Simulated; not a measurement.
Method: DFT PBE, scalar-relativistic, plane waves, PAW. Several structures of CdHg₃Te₄ were relaxed, and the powder pattern of one of them was computed from 10° to 70° in 2θ (λ = 1.5406 Å; lines under 1 % are left out).

Cu Kα1 powder pattern (kinematic, no thermal factors).
```csv
2θ (°),relative intensity
11.49,2
17.27,1
21.85,100
22.61,3
23.09,59
24.75,77
27.98,2
32.00,41
36.58,1
38.33,94
41.59,96
44.55,16
45.22,61
46.17,15
50.77,11
52.57,1
57.84,36
60.20,13
61.51,13
62.35,2
64.69,26
65.36,11
69.31,16
```

**Question.** Which structure gives it?
A.

Space group I4/mmm (No. 139). a = 6.121 Å, b = 6.121 Å, c = 12.361 Å, α = 90.00°, β = 90.00°, γ = 90.00°
| atom | site | symmetry | x | y | z |
| --- | --- | --- | --- | --- | --- |
| Cd | 2b | 4/mmm | 0.5000 | 0.5000 | 0.0000 |
| Hg | 2a | 4/mmm | 0.0000 | 0.0000 | 0.0000 |
| Hg | 4d | -4m2 | 0.0000 | 0.5000 | 0.2500 |
| Te | 4e | 4mm | 0.5000 | 0.5000 | 0.2426 |
| Te | 4c | mmm. | 0.0000 | 0.5000 | 0.0000 |

B.

Space group P3m1 (No. 156). a = 4.693 Å, b = 4.693 Å, c = 15.396 Å, α = 90.00°, β = 90.00°, γ = 120.00°
```tsv
atom	site	symmetry	x	y	z
Cd	1b	3m.	0.3333	0.6667	0.4998
Hg	1b	3m.	0.3333	0.6667	0.9999
Hg	1c	3m.	0.6667	0.3333	0.2506
Hg	1c	3m.	0.6667	0.3333	0.7497
Te	1b	3m.	0.3333	0.6667	0.1876
Te	1b	3m.	0.3333	0.6667	0.6869
Te	1c	3m.	0.6667	0.3333	0.4384
Te	1c	3m.	0.6667	0.3333	0.9372
```

C.

Space group R-3m:H (No. 166). a = 4.344 Å, b = 4.344 Å, c = 42.525 Å, α = 90.00°, β = 90.00°, γ = 120.00°
```tsv
atom	site	symmetry	x	y	z
Cd	3b	-3m	0.3333	0.6667	0.1667
Hg	6c	3m	0.6667	0.3333	0.0831
Hg	3a	-3m	0.0000	0.0000	0.0000
Te	6c	3m	0.3333	0.6667	0.0416
Te	6c	3m	0.6667	0.3333	0.2073
```

D.

Space group P-4m2 (No. 115). a = 4.700 Å, b = 4.700 Å, c = 13.268 Å, α = 90.00°, β = 90.00°, γ = 90.00°
| atom | site | symmetry | x | y | z |
| --- | --- | --- | --- | --- | --- |
| Cd | 1c | -4m2 | 0.5000 | 0.5000 | 0.5000 |
| Hg | 2e | 2mm. | 0.0000 | 0.0000 | 0.7495 |
| Hg | 1b | -4m2 | 0.5000 | 0.5000 | 0.0000 |
| Te | 2g | 2mm. | 0.5000 | 0.0000 | 0.3762 |
| Te | 2g | 2mm. | 0.0000 | 0.5000 | 0.1253 |

**Answer.** B. Its strongest line, at 2θ = 21.85°, has d = λ/(2 sin θ) = 4.064 Å and is the (1 0 0) reflection of the conventional P3m1 cell with a = 4.693 Å, c = 15.396 Å. The others have their strongest lines at 29.2° (A); 29.1° (C); 23.2° (D).

The cells needn't be stable.
